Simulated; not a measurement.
**Sb: the cell at several levels of theory**

An exercise on one series of results from a longer session: the logs are not shown, and one member is left open.

Program: an electronic-structure code. PAW datasets, plane waves, zero pressure. Simulation only: spin-unpolarised, and no claim that this is the phase found in nature.

## The structure to begin with

The sheet's in-plane cell has a = 5.694 Å, b = 4.111 Å (γ = 90.0°), and its outermost atoms lie 2.61 Å apart along the normal. Around Sb lie 3 Sb at 2.75–2.80 Å.

Coordinates:

```
Sb
1.0
     5.69387    0.00000    0.00000
     0.00000    4.11070    0.00000
     0.00000    0.00000   19.00000
Sb
4
Direct
  0.09000 0.00000 0.56871
  0.41000 0.50000 0.56871
  0.59000 0.50000 0.43129
  0.91000 0.00000 0.43129
```
Periodic in the plane only; c spans the vacuum.

Set-up of the first run:

input.yaml reads:

```yaml
crystal:
  lattice:
    - [5.6938709, 0.0, 0.0]
    - [0.0, 4.11069704, 0.0]
    - [0.0, 0.0, 19.0]
  atoms:
    - { symbol: Sb, position: [0.09, 0.0, 0.5687065295] }
    - { symbol: Sb, position: [0.41, 0.5, 0.5687065295] }
    - { symbol: Sb, position: [0.59, 0.5, 0.4312934705] }
    - { symbol: Sb, position: [0.91, 0.0, 0.4312934705] }
  periodic: [true, true, false]
kpoints:
  mp_grid: { grid: [4, 6, 1] }
hamiltonian:
  xc: pbe
scf:
  occupations: { method: fermi_dirac, width: 0.02 }
relax:
  f_tol: 0.005
  cell: {}
```

Steps of the session up to this table: PBE: cell and atoms; Relaxing with r2SCAN; Relaxation with PBEsol; Relaxing with LDA; HSE06: cell and atoms.

One of the session's tables, all rows but one given; the rest of the session is left out.

| level | a (Å) | b (Å) | area (Å²/atom) |
| --- | --- | --- | --- |
| PBE | 4.782 | 4.396 | 5.256 |
| r2SCAN | 5.129 | 4.240 | 5.437 |
| PBEsol | 4.713 | 4.314 | 5.083 |
| LDA | ? | ? | ? |
| HSE06 | 4.831 | 4.333 | 5.233 |

**Question.** Estimate the row for LDA.

As computed: a (Å): 4.654; b (Å): 4.291; area (Å²/atom): 4.993. In the column «a (Å)» it is the lowest.

In words: From the start to the first minimum the area moved by -10.2 %. The area runs from LDA (least) to r2SCAN (most), a spread of 8.9 %, or 4.4 % in length if all axes shared it alike. LDA's area lies 5.0 % below PBE's. The meshes differ: PBE 4×6×1, r2SCAN 6×6×1, PBEsol 6×6×1, LDA 6×6×1, HSE06 4×4×1.

Caveats from the session: Warnings in the runs' records: band table not solved further, slab cell height set, xc potential rough in thin density.

Wall-clock times with 4 atoms in the input: LDA relaxation, 20 s; PBEsol relaxation, 22 s; r2SCAN relaxation, 40 s; PBE relaxation, 42 s; HSE06 relaxation, 3.1 min. They ran on one NVIDIA H100 GPU, with 2 threads of AMD EPYC 7R13 (Zen 3). Each time covers all that its run computed. The hosts were shared with other jobs. The program was a development build.
